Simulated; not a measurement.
input.yaml

```yaml
crystal:
  lattice:
    - [4.254849614, 0.0, 0.0]
    - [0.0, 4.254849614, 0.0]
    - [0.0, 0.0, 4.254849614]
  atoms:
    - { symbol: K, position: [0.0, 0.0, 0.0] }
hamiltonian:
  xc: pbe
  pseudopotentials:
    kind: paw
    paw:
      K: "pseudopotentials/K.paw"
basis:
  ecutwfc: 420
  fft_grid_basis: typed
kpoints:
  mp_grid: { grid: [8, 8, 8], shift: [0, 0, 0] }
magnetization:
  spin_polarized: false
scf:
  occupations: { method: fermi_dirac, width: 0.1 }
relax:
  max_steps: 60
  f_tol: 0.01
  cell: {}
```

Output

```
Engine: dft, x86_64-unknown-linux-gnu
Pseudopotentials: kind: paw
Pseudopotential: K, paw, valence charge 9, recommended cutoff 420 eV (normal) 
Functional definition: PBE
  parameter kappa = 0.804
  parameter beta = 0.06672455060314922
  exchange = pbe_x(kappa = kappa, mu = beta*pi^2/3)
  correlation = pbe_c(beta = beta)
Crystal: 1 atoms, lattice volume = 77.029 Å³
Basis set: ecut = 420 eV, 1503 PW (Γ), exchange–correlation on 60×60×60 points (8 copies of the dense FFT grid, shifted against one another)
Bands: 9, of which v1, the nominal top of the filled ones, is band 5 counted from 1 (4 counted from 0)
Symmetry: 48 space group operations
Space group: Pm-3m (ITA 221), of the structure as read, at distance tolerance 4.3e-5 Å
k-points: 35 of 512
Non-local potential: K, projectors of the file, l = 0: 3, l = 1: 2, l = 2: 2
PAW form: soft (Blöchl's): semilocal exchange-correlation on the pseudo side does not see the compensation charge
PAW one-centre angular grid: K, 110 points (default); XC on 64 Gauss nodes
Initial density: superposition of atomic densities (neutral atoms: chi_scale 0, normalization atom), corrected by the library's trained network
Initial wavefunctions: pseudopotential atomic-orbital guess
Functional: x = pbe(κ = 0.804, μ = 0.2195149727645171), c = pbe(β = 0.06672455060314922)
SCF iter   1: F=—  HF=-1537.693297 eV  |F-HF|=—  |Δ(HF+E_count)|=         —  Δρ=4.34e-4  dr2=1.45e-4  ethr=1.77e-3  ⟨swp⟩=5.3  Hψ=2280  notcnv=0
SCF iter   2: F=—  HF=-1537.693093 eV  |F-HF|=—  |Δ(HF+E_count)|=   2.03e-4  Δρ=3.36e-4  dr2=1.07e-4  ethr=1.61e-6  ⟨swp⟩=2.2  Hψ=760  notcnv=0
SCF iter   3: F=—  HF=-1537.693181 eV  |F-HF|=—  |Δ(HF+E_count)|=   8.73e-5  Δρ=2.43e-4  dr2=2.72e-5  ethr=1.19e-6  ⟨swp⟩=2.0  Hψ=475  notcnv=0
SCF iter   4: F=—  HF=-1537.693188 eV  |F-HF|=—  |Δ(HF+E_count)|=   7.38e-6  Δρ=1.31e-4  dr2=8.71e-6  ethr=3.02e-7  ⟨swp⟩=2.0  Hψ=469  notcnv=0
SCF iter   5: F=—  HF=-1537.693186 eV  |F-HF|=—  |Δ(HF+E_count)|=   2.35e-6  Δρ=6.00e-5  dr2=2.50e-6  ethr=9.68e-8  ⟨swp⟩=2.0  Hψ=472  notcnv=0
SCF iter   6: F=—  HF=-1537.693185 eV  |F-HF|=—  |Δ(HF+E_count)|=   8.23e-7  Δρ=2.72e-5  dr2=5.16e-7  ethr=2.78e-8  ⟨swp⟩=2.0  Hψ=471  notcnv=0
SCF iter   7: F=-1537.693185 eV  HF=-1537.693185 eV  |F-HF|=9.60e-9  |Δ(HF+E_count)|=   2.11e-7  Δρ=4.23e-6  dr2=1.23e-8  ethr=1.11e-9  ⟨swp⟩=2.0  Hψ=1114  notcnv=0
SCF 1 converged in 7 iterations: F = -1537.693185 eV  dr2 = 1.23e-8
relax step   1: F+E_penalty+E_count = -1537.69318477 eV  Δ(F+E_penalty+E_count) = +0.000e0 eV  max|allowed force component| = 0.000e0 eV/Å  Δτ_max = 0.0000 Å  P = +0.087 GPa  Ω = 77.029 Å³  (7 SCF iters, dr2 threshold 1.00e-7 eV, accepted)
Crystal: 1 atoms, lattice volume = 77.267 Å³
Initial density: handed on by an earlier stage of this run
Initial wavefunctions: those handed on with the density
iter 1 solved again at ethr=5.29e-9 eV; its pass at ethr=3.10e-3 eV (dr2=4.76e-7 eV) is discarded
SCF iter   1: F=—  HF=-1537.693301 eV  |F-HF|=—  |Δ(HF+E_count)|=         —  Δρ=1.29e-5  dr2=3.90e-7  ethr=5.29e-9  ⟨swp⟩=2.1  Hψ=2608  notcnv=0
SCF iter   2: F=—  HF=-1537.693306 eV  |F-HF|=—  |Δ(HF+E_count)|=   4.84e-6  Δρ=5.00e-6  dr2=5.60e-8  ethr=4.33e-9  ⟨swp⟩=2.1  Hψ=466  notcnv=0
SCF iter   3: F=-1537.693306 eV  HF=-1537.693306 eV  |F-HF|=5.59e-10  |Δ(HF+E_count)|=   3.03e-9  Δρ=1.09e-6  dr2=2.71e-9  ethr=2.08e-10  ⟨swp⟩=3.4  Hψ=793  notcnv=0
SCF 2 converged in 3 iterations: F = -1537.693306 eV  dr2 = 2.71e-9
relax step   2: F+E_penalty+E_count = -1537.69330614 eV  Δ(F+E_penalty+E_count) = -1.214e-4 eV  max|allowed force component| = 0.000e0 eV/Å  Δτ_max = 0.0000 Å  P = +0.077 GPa  Ω = 77.267 Å³  energy of the carried Pulay correction = -4.789e-7 eV  (3 SCF iters, dr2 threshold 1.87e-8 eV, accepted)
Crystal: 1 atoms, lattice volume = 79.280 Å³
Basis set: ecut = 420 eV, 1551 PW (Γ), exchange–correlation on 60×60×60 points (8 copies of the dense FFT grid, shifted against one another)
iter 1 solved again at ethr=2.41e-7 eV; its pass at ethr=3.10e-3 eV (dr2=2.17e-5 eV) is discarded
SCF iter   1: F=—  HF=-1537.693800 eV  |F-HF|=—  |Δ(HF+E_count)|=         —  Δρ=8.74e-5  dr2=2.31e-5  ethr=2.41e-7  ⟨swp⟩=2.1  Hψ=2783  notcnv=0
SCF iter   2: F=—  HF=-1537.693796 eV  |F-HF|=—  |Δ(HF+E_count)|=   4.16e-6  Δρ=4.33e-5  dr2=4.27e-6  ethr=2.41e-7  ⟨swp⟩=2.0  Hψ=437  notcnv=0
SCF iter   3: F=—  HF=-1537.693796 eV  |F-HF|=—  |Δ(HF+E_count)|=   6.49e-7  Δρ=6.94e-6  dr2=1.11e-7  ethr=4.75e-8  ⟨swp⟩=1.0  Hψ=315  notcnv=0
SCF iter   4: F=-1537.693796 eV  HF=-1537.693796 eV  |F-HF|=3.65e-10  |Δ(HF+E_count)|=   2.17e-8  Δρ=1.43e-6  dr2=9.75e-10  ethr=1.65e-10  ⟨swp⟩=4.0  Hψ=912  notcnv=0
SCF 3 converged in 4 iterations: F = -1537.693796 eV  dr2 = 9.75e-10
relax step   3: F+E_penalty+E_count = -1537.69379640 eV  Δ(F+E_penalty+E_count) = -4.903e-4 eV  max|allowed force component| = 0.000e0 eV/Å  Δτ_max = 0.0000 Å  P = +0.003 GPa  Ω = 79.280 Å³  energy of the carried Pulay correction = -4.462e-6 eV  (4 SCF iters, dr2 threshold 1.49e-8 eV, accepted)
Initial wavefunctions: pseudopotential atomic-orbital guess (no wavefunctions were taken with the density)
iter 1 solved again at ethr=1.77e-7 eV; its pass at ethr=3.10e-3 eV (dr2=1.60e-5 eV) is discarded
SCF iter   1: F=—  HF=-1537.693801 eV  |F-HF|=—  |Δ(HF+E_count)|=         —  Δρ=6.64e-6  dr2=2.62e-9  ethr=1.77e-7  ⟨swp⟩=3.1  Hψ=3249  notcnv=0
eigensolver tolerance schedule: the retry pair's looser diagonalisation over-reported the residual by 6098.15 of it (diagonalisation noise at 0.54 of the residual, at the tolerance the schedule requests for it); recorded, not acted on — ethr = c·dr2/N_el stays at c = 1.0e-1
SCF iter   2: F=—  HF=-1537.693800 eV  |F-HF|=—  |Δ(HF+E_count)|=   7.92e-7  Δρ=3.32e-6  dr2=6.87e-10  ethr=2.91e-11  ⟨swp⟩=2.3  Hψ=508  notcnv=0
SCF iter   3: F=-1537.693801 eV  HF=-1537.693801 eV  |F-HF|=2.48e-11  |Δ(HF+E_count)|=   1.45e-7  Δρ=1.46e-7  dr2=8.57e-12  ethr=1.00e-12  ⟨swp⟩=4.0  Hψ=1331  notcnv=0
SCF 4 converged in 3 iterations: F = -1537.693801 eV  dr2 = 8.57e-12
relax step   4: F+E_penalty+E_count = -1537.69380063 eV  Δ(F+E_penalty+E_count) = -4.227e-6 eV  max|allowed force component| = 0.000e0 eV/Å  Δτ_max = 0.0000 Å  P = +0.003 GPa  Ω = 79.280 Å³  stress off target by 2.99e-3 GPa  SCF on the basis re-selected at this cell (its energy is not comparable with the rows above)  (3 SCF iters)
basis re-selected at this cell: Δ(F+E_penalty+E_count) = -4.227e-6 eV, ΔP = -0.000 GPa vs the last step (what re-selecting the basis moved, of the pressure what is left beyond the Pulay correction that the steps carried, after the strain that the cell walked since its last selection, with what the two solves' SCF thresholds leave and, on support functions, any second-order correction that the steps lacked; it is no measure of the basis error at this ecutwfc). This SCF's stress stands 2.99e-3 GPa from its target on what of the cell is left free (relax.cell.stress_tol is 5.00e-2 GPa) and its largest allowed force component is 0.00e0 eV/Å (relax.f_tol is 1.00e-2 eV/Å): within both
SCF converged after 3 iterations
Free energy (F): -1537.693801 eV
Harris-Foulkes:  -1537.693801 eV  (|F-HF|=2.48e-11)
Internal energy: -1537.670571 eV  (E = F + TS)
E sigma→0 (E₀):  -1537.682186 eV
Entropy (-TS):   -0.023229 eV (-23.229 meV/atom)
Fermi energy:    1.506472 eV
--- Per-component energies (eV) ---
  E_band       = -146.862723
  E_kinetic    = 252.079304
  E_local      = -783.955876  (includes V_loc(G=0)·N_el)
  E_nonlocal   = 12.967509
  E_hartree    = 281.939662
  E_xc         = -133.674305
  E_vxc        = -162.929399  (∫ρ·V_xc dr)
  E_paw        = -781.852404  (= ΣΔE_a)
  E_vpaw       = -28.903592  (= ΣTr[D̂ρ^β])
  E_aug_tail   = -0.000003  (compensation charges beyond the density's cutoff)
  E_ewald      = -385.174458
  E_smearing   = -0.023229  (= −TS)
  E_closure    = -0.000000  (closes the sum)
  Σ components = -1537.693801   (vs F -1537.693801, Δ=0.00e0)
--- Forces (eV/Å), atoms counted from 1 ---
  atom   1  K     -0.00000000     0.00000000     0.00000000
  max |Σ_I F_I| component: 1.23e-32 eV/Å
--- Stress (GPa, compression-positive) ---
        0.002995      -0.000000      -0.000000
        0.000000       0.002995      -0.000000
       -0.000000      -0.000000       0.002995
  P = ⅓ Tr σ = 0.0030 GPa (0.030 kbar)
--- Relaxed structure (3 steps of the walk, 3 accepted, 1 SCFs on fresh bases) ---
  F+E_penalty+E_count = -1537.69380063 eV   max|allowed force component| = 0.000e0 eV/Å   (the final SCF, on the basis selected at the relaxed cell)
  cell:  # Å, volume = 79.2798 Å³
    - [4.295900512024568, 4.0123540508067415e-35, 1.6049416203226965e-35]
    - [-8.024708101613482e-36, 4.295900512024568, 0.0]
    - [1.6049416203226965e-35, 0.0, 4.295900512024568]
  atoms:
    - { symbol: K, position: [0.0, 0.0, 0.0] }
```

The PBE relaxation behind this needed 7.2 s on one thread (processor not recorded). The program was a development build.
